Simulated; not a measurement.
Computed with DFT PBE, scalar-relativistic, plane waves, PAW. All cells share a 420 eV cutoff and Γ-centred k meshes spaced at most about 0.3 Å⁻¹ (about 0.25 or finer for metals, 2π included). Collinear spin in cells that started with moments and kept them past the coarse steps, no spin elsewhere.

Each of these unrelaxed guesses is relaxed in cell and atoms within its symmetry. A guess keeps its type if space group and coordination stay and the shape of the cell changes little (axis ratios within about 15 %, angles within 6°); the volume may change.

1. CaMg2Te2

```
Ca Mg Te
1.0
     4.66426    0.00000    0.00000
    -0.61073    4.99854    0.00000
    -0.02102   -2.06376    5.57236
Ca Mg Te
1 2 2
Direct
  0.29170 0.37500 0.37500
  0.94644 0.30740 0.78864
  0.31492 0.72662 0.04587
  0.68798 0.78376 0.75540
  0.83631 0.89046 0.35415
```

2. EuGdS3 (collinear spin from parallel moments)

```
Eu Gd S
1.0
     5.00404    0.00000    0.00000
     0.00000    5.00404    0.00000
     0.00000    0.00000    5.00404
Eu Gd S
1 1 3
Direct
  0.50000 0.50000 0.50000
  0.00000 0.00000 0.00000
  0.50000 0.50000 0.00000
  0.00000 0.50000 0.50000
  0.50000 0.00000 0.50000
```

3. Be2InO2

```
Be In O
1.0
     3.49490    0.00000    0.00000
     0.00000    3.49490    0.00000
     0.00000    0.00000    4.69614
Be In O
2 1 2
Direct
  0.50000 0.00000 0.50000
  0.00000 0.50000 0.50000
  0.00000 0.00000 0.00000
  0.50000 0.50000 0.70532
  0.50000 0.50000 0.29468
```

4. Li4Cl

```
Li Cl
1.0
    -1.96590    1.96590    4.76797
     1.96590   -1.96590    4.76797
     1.96590    1.96590   -4.76797
Li Cl
4 1
Direct
  0.75000 0.25000 0.50000
  0.25000 0.75000 0.50000
  0.38000 0.38000 0.00000
  0.62000 0.62000 0.00000
  0.00000 0.00000 0.00000
```

Task: Which keep their type?

Result: Guess 2 keeps its type.

```
guess  kept  start group  end group  V start (Å³/atom)  V end  b/a and c/a, end over start  nearest neighbours start  nearest neighbours end
    1    no           P1       Imm2               26.0   31.0                            -      Ca 5, Mg 2/4, Te 4/5        Ca 8, Mg 4, Te 5
    2   yes        Pm-3m      Pm-3m               25.1   27.6                   1.00, 1.00          Eu 6, Gd 12, S 2        Eu 6, Gd 12, S 2
    3    no       P4/mmm     P4/mmm               11.5   11.7                   1.00, 1.82          Be 4, In 16, O 5        Be 8, In 12, O 4
    4    no       I4/mmm     I4/mmm               14.7   20.4                   1.00, 1.98             Cl 16, Li 4/5            Cl 8, Li 4/9
```

Neighbours count within 15 % of an atom's shortest distance; end groups are read at 0.02 Å (0.05 Å in metals).

Weakly bound directions are ill-defined at this level, which has no dispersion term (Be2InO2 P4/mmm). Spin–orbit coupling, which can matter for Te, is left out. In such compounds of Eu and Gd a zero gap at this level may well be an artefact, since no Hubbard U is applied. In Be2InO2 P4/mmm an odd number of electrons in the primitive cell allows no gap without spin; a larger cell or a magnetic state could open one. The magnetic state reached may not be the lowest. Cells relaxed within their symmetry can be saddle points.

In counts of neighbours, a slash parts the counts of unlike sites.

Timing: 4 of the runs behind this (PBE cell relaxation; inputs of 5 atoms) took 74 s to 3.9 min of wall time each, on one thread of Arm Neoverse V1 or Arm Neoverse V2. Launch command of the longest: `dft run input.yaml --threads 1 --pin off --max-ram 2560MiB --backend cpu --events-out ev --progress --plain --runs-dir out`. The hosts were shared with other jobs. The program was a development build.
